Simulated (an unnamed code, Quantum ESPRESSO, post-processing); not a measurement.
# Gate doping of H-SiC-F chair, 1 layer, part 4 of 7

How rigid are the bands of H-SiC-F chair, 1 layer under field-effect doping?

Quantum ESPRESSO 7.5; plane-wave DFT, PBE, GBRV ultrasoft pseudopotentials; geometry by the unnamed code with PAW datasets.

So far. Step 3 (Self-consistent run: neutral sheet, no gate): The run needed 17 iterations to bring the estimated error under 1e-07 Ry. Step 6 (Bands along a path: neutral sheet, no gate): Along this path the valence top lies at Γ and the conduction bottom at Γ.

**7. Self-consistent run: charge 0.0165 e against a gate**

gate = .true. adds a charged plate at zgate that balances tot_charge; a barrier (block_1 to block_2, block_height) keeps the electrons off it, and dipfield leaves the far side free of field. Negative tot_charge adds electrons. The total energies that the log prints beside a gate are not used here.

File g1.in:

```
&control
  prefix = 'g1'
  outdir = './out'
  pseudo_dir = './pseudo'
  calculation = 'scf'
  tprnfor = .true.
  tefield = .true.
  dipfield = .true.
  gate = .true.
/
&system
  ibrav = 0
  nat = 4
  ntyp = 4
  ecutwfc = 40
  ecutrho = 200
  occupations = 'smearing'
  smearing = 'fd'
  degauss = 0.004
  edir = 3
  emaxpos = 0.216586
  eopreg = 0.01
  eamp = 0.0
  zgate = 0.228586
  block = .true.
  block_1 = 0.149764
  block_2 = 0.307409
  block_height = 2.0
  tot_charge = 0.0165
  nbnd = 14
/
&electrons
  conv_thr = 1e-07
  mixing_beta = 0.4
  electron_maxstep = 120
  mixing_mode = 'local-TF'
  startingpot = 'file'
/
ATOMIC_SPECIES
  F   18.9984  f_pbe_v1.4.uspp.F.UPF
  C   12.0110  c_pbe_v1.2.uspp.F.UPF
  Si  28.0850  si_pbe_v1.uspp.F.UPF
  H   1.0080  h_pbe_v1.4.uspp.F.UPF
CELL_PARAMETERS angstrom
  3.15849095513818 0.00000000000000 0.00000000000000
  -1.57924547756909 2.73533340477304 0.00000000000000
  0.00000000000000 0.00000000000000 25.37333333330000
ATOMIC_POSITIONS crystal
  F   0.666666666667 0.333333333333 0.430566675287
  C   0.666666666667 0.333333333333 0.486838501504
  Si  0.333333333333 0.666666666667 0.509982429031
  H   0.333333333333 0.666666666667 0.569065363178
K_POINTS automatic
  12 12 1 0 0 0
```

The run is started by

```sh
$ cp -r out/g0.save out/g1.save
$ OMP_NUM_THREADS=1 mpirun -n 2 pw.x -nk 2 -in g1.in > g1.out
```

The program printed:

```text
[banner, memory and clock lines left out]
Program PWSCF v.7.5 starts
[citation notice left out]

[...]
Message from routine setup:
[...]
bravais-lattice index     =            0
     lattice parameter (alat)  =       5.9687  a.u.
     unit-cell volume          =    1479.3265 (a.u.)^3
     number of atoms/cell      =            4
     number of atomic types    =            4
     number of electrons       =        15.98
     number of Kohn-Sham states=           14
     kinetic-energy cutoff     =      40.0000  Ry
     charge density cutoff     =     200.0000  Ry
     scf convergence threshold =      1.0E-07
     mixing beta               =       0.4000
     number of iterations used =            8  local-TF  mixing
     Exchange-correlation=  SLA  PW   PBX  PBC
                           (   1   4   3   4   0   0   0)

[...]
PseudoPot. # 1 for F  read from file:
     ./pseudo/f_pbe_v1.4.uspp.F.UPF
     Pseudo is Ultrasoft, Zval =  7.0
     Generated by new atomic code, or converted to UPF format
     Using radial grid of  799 points,  4 beta functions with:
                l(1) =   0
                l(2) =   0
                l(3) =   1
                l(4) =   1
     Q(r) pseudized with  8 coefficients,  rinner =    0.950   0.950   0.950

     PseudoPot. # 2 for C  read from file:
     ./pseudo/c_pbe_v1.2.uspp.F.UPF
     Pseudo is Ultrasoft + core correction, Zval =  4.0
     Generated by new atomic code, or converted to UPF format
     Using radial grid of  721 points,  4 beta functions with:
                l(1) =   0
                l(2) =   0
                l(3) =   1
                l(4) =   1
     Q(r) pseudized with  8 coefficients,  rinner =    1.100   1.100   1.100

     PseudoPot. # 3 for Si read from file:
     ./pseudo/si_pbe_v1.uspp.F.UPF
     Pseudo is Ultrasoft + core correction, Zval =  4.0
     Generated by new atomic code, or converted to UPF format
     Using radial grid of  899 points,  6 beta functions with:
                l(1) =   0
                l(2) =   0
                l(3) =   1
                l(4) =   1
                l(5) =   2
                l(6) =   2
     Q(r) pseudized with  8 coefficients,  rinner =    0.900   0.900   0.900
                                                       0.900   0.900

     PseudoPot. # 4 for H  read from file:
     ./pseudo/h_pbe_v1.4.uspp.F.UPF
     Pseudo is Ultrasoft, Zval =  1.0
     Generated by new atomic code, or converted to UPF format
     Using radial grid of  615 points,  2 beta functions with:
                l(1) =   0
                l(2) =   0
     Q(r) pseudized with  8 coefficients,  rinner =    0.700

     atomic species   valence    mass     pseudopotential
     F                 7.00    18.99840     F ( 1.00)
     C                 4.00    12.01100     C ( 1.00)
     Si                4.00    28.08500     Si( 1.00)
     H                 1.00     1.00800     H ( 1.00)

      6 Sym. Ops. (no inversion) found

                                    s                        frac. trans.

      isym =  1     identity

 cryst.   s( 1) = (     1          0          0      )
                  (     0          1          0      )
                  (     0          0          1      )

 cart.    s( 1) = (  1.0000000  0.0000000  0.0000000 )
                  (  0.0000000  1.0000000  0.0000000 )
                  (  0.0000000  0.0000000  1.0000000 )

      isym =  2     120 deg rotation - cryst. axis [0,0,1]

 cryst.   s( 2) = (     0          1          0      )
                  (    -1         -1          0      )
                  (     0          0          1      )

 cart.    s( 2) = ( -0.5000000 -0.8660254  0.0000000 )
                  (  0.8660254 -0.5000000  0.0000000 )
                  (  0.0000000  0.0000000  1.0000000 )

      isym =  3     120 deg rotation - cryst. axis [0,0,-1]

 cryst.   s( 3) = (    -1         -1          0      )
                  (     1          0          0      )
                  (     0          0          1      )

 cart.    s( 3) = ( -0.5000000  0.8660254  0.0000000 )
                  ( -0.8660254 -0.5000000  0.0000000 )
                  (  0.0000000  0.0000000  1.0000000 )

      isym =  4     inv. 180 deg rotation - cart. axis [1,0,0]

 cryst.   s( 4) = (    -1          0          0      )
                  (     1          1          0      )
                  (     0          0          1      )

 cart.    s( 4) = ( -1.0000000  0.0000000  0.0000000 )
                  (  0.0000000  1.0000000  0.0000000 )
                  (  0.0000000  0.0000000  1.0000000 )

      isym =  5     inv. 180 deg rotation - cryst. axis [0,1,0]

 cryst.   s( 5) = (     1          1          0      )
                  (     0         -1          0      )
                  (     0          0          1      )

 cart.    s( 5) = (  0.5000000  0.8660254  0.0000000 )
                  (  0.8660254 -0.5000000  0.0000000 )
                  (  0.0000000  0.0000000  1.0000000 )

      isym =  6     inv. 180 deg rotation - cryst. axis [1,1,0]

 cryst.   s( 6) = (     0         -1          0      )
                  (    -1          0          0      )
                  (     0          0          1      )

 cart.    s( 6) = (  0.5000000 -0.8660254  0.0000000 )
                  ( -0.8660254 -0.5000000  0.0000000 )
                  (  0.0000000  0.0000000  1.0000000 )

[...]
number of k points=    19  Fermi-Dirac smearing, width (Ry)=  0.0040
[...]
Dense  grid:    70913 G-vectors     FFT dimensions: (  27,  27, 216)

     Smooth grid:    50341 G-vectors     FFT dimensions: (  25,  25, 200)

[...]
[...]
------------------
[...]
negative rho (up, down):  6.631E-04 0.000E+00

[...]
Dipole                0.3693 Ry au,          0.9386 Debye
[...]
total energy              =     -69.95228848 Ry
     estimated scf accuracy    <       0.00000214 Ry

     iteration #  8     ecut=    40.00 Ry     beta= 0.40
[...]
[...]
------------------
[...]
negative rho (up, down):  7.117E-04 0.000E+00

[...]
Dipole                0.3723 Ry au,          0.9462 Debye
[...]
total energy              =     -69.95228799 Ry
     estimated scf accuracy    <       0.00000109 Ry

     iteration #  9     ecut=    40.00 Ry     beta= 0.40
[...]
[...]
------------------
[...]
negative rho (up, down):  7.443E-04 0.000E+00

[...]
Dipole                0.3735 Ry au,          0.9494 Debye
[...]
total energy              =     -69.95228799 Ry
     estimated scf accuracy    <       0.00000048 Ry

     iteration # 10     ecut=    40.00 Ry     beta= 0.40
[...]
[...]
------------------
[...]
negative rho (up, down):  7.817E-04 0.000E+00

[...]
Dipole                0.3752 Ry au,          0.9537 Debye
[...]
total energy              =     -69.95228791 Ry
     estimated scf accuracy    <       0.00000023 Ry

     iteration # 11     ecut=    40.00 Ry     beta= 0.40
[...]
[...]
------------------
[...]
negative rho (up, down):  8.110E-04 0.000E+00

[...]
Dipole                0.3751 Ry au,          0.9535 Debye
[...]
End of self-consistent calculation

          k = 0.0000 0.0000 0.0000 (  6217 PWs)   bands (ev):

   -28.1136 -17.2042 -11.5197  -8.2127  -8.2127  -8.1358  -3.9993  -3.9993
    -1.2860   0.4903   1.0198   1.6606   2.5577   3.0168

     occupation numbers
     1.0000   1.0000   1.0000   1.0000   1.0000   1.0000   0.6260   0.6260
     0.0000   0.0000   0.0000   0.0000   0.0000   0.0000

          k = 0.0000 0.0962 0.0000 (  6239 PWs)   bands (ev):

   -28.1017 -17.1081 -11.4863  -8.4299  -8.2508  -8.0483  -4.4163  -4.1106
    -1.0284   0.6450   1.1615   1.8027   2.6267   2.7603

     occupation numbers
     1.0000   1.0000   1.0000   1.0000   1.0000   1.0000   0.9997   0.9283
     0.0000   0.0000   0.0000   0.0000   0.0000   0.0000

[...]
the Fermi energy is    -3.9712 ev

!    total energy              =     -69.95228786 Ry
     estimated scf accuracy    <       0.00000005 Ry
     smearing contrib. (-TS)   =      -0.00016409 Ry
     internal energy E=F+TS    =     -69.95212377 Ry

     The total energy is F=E-TS. E is the sum of the following terms:
     one-electron contribution =    -622.47694219 Ry
     hartree contribution      =     314.21823597 Ry
     xc contribution           =     -17.93692929 Ry
     ewald contribution        =     255.29792812 Ry
     electric field correction =       0.00119548 Ry
     gate field correction     =       0.94438813 Ry

     convergence has been achieved in  11 iterations

     negative rho (up, down):  8.110E-04 0.000E+00

     Forces acting on atoms (cartesian axes, Ry/au):

     atom    1 type  1   force =     0.00000000    0.00000000   -0.00225059
     atom    2 type  2   force =     0.00000000    0.00000000    0.00134229
     atom    3 type  3   force =     0.00000000    0.00000000    0.00026564
     atom    4 type  4   force =     0.00000000    0.00000000    0.00064266
     The non-local contrib.  to forces
     atom    1 type  1   force =     0.00000000    0.00000000    2.24520639
     atom    2 type  2   force =     0.00000000   -0.00000000   -0.49957840
     atom    3 type  3   force =     0.00000000   -0.00000000   -0.04449117
     atom    4 type  4   force =     0.00000000    0.00000000   -0.10085084
     The ionic contribution  to forces
     atom    1 type  1   force =    -0.00000000    0.00000000  -24.39277449
     atom    2 type  2   force =    -0.00000000    0.00000000    8.54834591
     atom    3 type  3   force =     0.00000000   -0.00000000   10.67609378
     atom    4 type  4   force =     0.00000000   -0.00000000    5.16833480
     The local contribution  to forces
     atom    1 type  1   force =    -0.00000000    0.00000000   22.21855945
     atom    2 type  2   force =    -0.00000000    0.00000000   -8.01319446
     atom    3 type  3   force =    -0.00000000    0.00000000  -10.59702068
     atom    4 type  4   force =     0.00000000   -0.00000000   -5.05839863
     The core correction contribution to forces
     atom    1 type  1   force =     0.00000000    0.00000000    0.00000000
     atom    2 type  2   force =     0.00000000   -0.00000000    0.00442997
     atom    3 type  3   force =    -0.00000000    0.00000000    0.00305751
     atom    4 type  4   force =     0.00000000    0.00000000    0.00000000
     The Hubbard contrib.    to forces
     atom    1 type  1   force =     0.00000000    0.00000000    0.00000000
     atom    2 type  2   force =     0.00000000    0.00000000    0.00000000
     atom    3 type  3   force =     0.00000000    0.00000000    0.00000000
     atom    4 type  4   force =     0.00000000    0.00000000    0.00000000
     The SCF correction term to forces
     atom    1 type  1   force =     0.00000000    0.00000000   -0.00065594
     atom    2 type  2   force =    -0.00000000    0.00000000   -0.00023767
     atom    3 type  3   force =     0.00000000    0.00000001   -0.00019506
     atom    4 type  4   force =    -0.00000000   -0.00000000    0.00000673

     Gate contribution to forces:
     atom    1 type  1   force =    -0.00000000    0.00000000   -0.02804004
     atom    2 type  2   force =    -0.00000000    0.00000000   -0.01299745
     atom    3 type  3   force =    -0.00000000    0.00000000   -0.01175313
     atom    4 type  4   force =    -0.00000000    0.00000000   -0.00214414

     Total force =     0.002711     Total SCF correction =     0.000724
     SCF correction compared to forces is large: reduce conv_thr to get better values

[...]
```

Numbers from this step:

- Fermi energy: -3.971 eV

The run needed 11 iterations to bring the estimated error under 1e-07 Ry.

**8. Density by pp.x**

File g1.rho.in:

```
&inputpp
  prefix = 'g1'
  outdir = './out'
  filplot = 'g1.rho.dat'
  plot_num = 0
/
```

The run is started by

```sh
$ OMP_NUM_THREADS=1 mpirun -n 2 pp.x -in g1.rho.in > g1.rho.out
```

Numbers from this step:

| Quantity | Value |
| --- | --- |
| electrons by integration | 15.98 e |

The density integrates to 15.984 electrons, as the 15.98 of the input ask.

**9. Electrostatic potential**

The potential should show the barrier, the kink at the plate, the step of the dipole correction and a flat far side.

File g1.pot.in:

```
&inputpp
  prefix = 'g1'
  outdir = './out'
  filplot = 'g1.pot.dat'
  plot_num = 11
/
```

The run is started by

```sh
$ OMP_NUM_THREADS=1 mpirun -n 2 pp.x -in g1.pot.in > g1.pot.out
```

The program printed:

```text
[banner, memory and clock lines left out]
Program POST-PROC v.7.5 starts
[citation notice left out]

[...]
./out/g1.save/

[...]
negative rho (up, down):  8.110E-04 0.000E+00

     Adding external electric field

     Computed dipole along edir(3) :
        Dipole                0.3751 Ry au,          0.9535 Debye
        Dipole field          0.0032 Ry au,

        Potential amp.       -0.3025 Ry
        Total length         47.4692 bohr

     Calling punch_plot, plot_num =  11

     Adding external electric field

     Computed dipole along edir(3) :
        Dipole                0.3751 Ry au,          0.9535 Debye
        Dipole field          0.0032 Ry au,

        Potential amp.       -0.3025 Ry
        Total length         47.4692 bohr

     Writing data to file  g1.pot.dat
     Message from routine chdens:
     namelist plot not found or invalid, exiting
```

Electrostatic potential energy of an electron, with the sawtooth; zero at the Fermi level. The potential energy, planar mean by z:

z (Å), potential energy, planar mean (eV) and a bar from the least value:
```
        0        5.2 ###########
        1        5.2 ###########
        2        5.2 ###########
        3        5.2 ###########
        4       26.3 ########################
        5       32.4 ############################
        6       36.5 ##############################
        7       36.1 ##############################
        8        8.6 #############
        9        8.2 #############
       10        7.5 ############
       11       -1.9 #######
       12       -5.2 #####
       13      -12.6 
       14        1.7 #########
       15        4.4 ##########
       16        5.2 ###########
       17        5.2 ###########
       18        5.2 ###########
       19        5.2 ###########
       20        5.2 ###########
       21        5.2 ###########
       22        5.2 ###########
       23        5.2 ###########
       24        5.2 ###########
       25        5.2 ###########
```

**10. Induced charge**

The planar mean oscillates, so the rows of the table below give means over windows of 1 Å about each position, cut where the curve ends. Its maxima inside the range that stand out by 2 % of the span (Å: e/Å³): 10.9: -4.9e-4, 11.6: 1.7e-4, 13.4: 1.6e-4. Its minima: 10.5: -0.00135, 11.0: -6.2e-4, 12.3: -0.00140.

Table of planar mean by z; means over each step:

```tsv
z (Å)	planar mean (e/Å³)
6	-7.6e-9
7	-2.6e-7
8	-3.4e-6
9	-6.1e-5
10	-7.5e-4
11	-6.0e-4
12	-4.6e-4
13	-1.4e-4
14	8.1e-5
15	2.4e-5
16	3.0e-6
17	2.1e-7
18	1.0e-8
```

Table of running integral, electrons below z by z:

z (Å), running integral, electrons below z (e/Å²) and a bar from the least value:
```
        7    0.00000 ##############################
        8    0.00000 ##############################
        9   -0.00002 ##############################
       10   -0.00031 ##########################
       11   -0.00127 ############
       12   -0.00140 ##########
       13   -0.00208 
       14   -0.00196 ##
       15   -0.00192 ##
       16   -0.00191 ##
       17   -0.00191 ##
       18   -0.00191 ##
       19   -0.00191 ##
       20   -0.00191 ##
       21   -0.00191 ##
       22   -0.00191 ##
       23   -0.00191 ##
       24   -0.00191 ##
       25   -0.00191 ##
```

(Part 4 of 7 ends here.)

[Logs are printed without paths, hosts, clocks, repeated set-up lines and the standing remarks that a program may print on its own settings, such as how far it seeks lower states.]

[Hosts, paths, dates, database ids (printed as entryN), source tags and the programs' standing remarks are cut or masked in the printed files.]

[Maps of the electrostatic potential energy from the unnamed code leave out the sawtooth potential of an applied field or a dipole correction, so their vacuum need not be flat; planar profiles and work functions include it.]
